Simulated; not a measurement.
Ribbons are cut from the relaxed GeSe monolayer (P3m1, bond 2.56 Å, gap on the mesh 2.31 eV); N counts dimer lines (armchair) or zigzag chains, and the edge energy is per length, the mean of both edges over the sheet. Caps count from half an H2 molecule.

All numbers below come from an electronic-structure code, DFT PBE, scalar-relativistic, plane waves, PAW.

Cutoff 420 eV, Gaussian smearing of 0.05 eV, energies at zero smearing, symmetry of each start kept, collinear spin where a moment is listed.

| start | atoms | k mesh | edge energy (eV/Å) | period (Å) | gap on the mesh (eV) | size of the moment (μB per cell) |
| --- | --- | --- | --- | --- | --- | --- |
| zigzag, N = 4 with H caps | 10 | 1×1×15 | 0.142 | 3.747 | 1.43 | - |
| zigzag, N = 4 with H caps, edge spins started opposed | 10 | 1×1×15 | 0.142 | 3.749 | 1.43 | 0.00 |
| zigzag, N = 5 with H caps | 12 | 1×1×15 | 0.153 | 3.744 | 0.92 | - |

A dash: not computed, or not clear enough to read.

The gap is read on a mesh, which can miss the band edges, so it can be too wide.

Edges run without spin may have a lower magnetic state.

Time and hardware: 4 timed runs behind this (PBE cell relaxation; inputs of 2 to 12 atoms) took 9.9 s to 19 min of wall time each, on 4 threads of Intel Xeon 6975P-C (Granite Rapids) or Intel Xeon Platinum 8375C (Ice Lake). The hosts were shared with other jobs. The program was a development build.
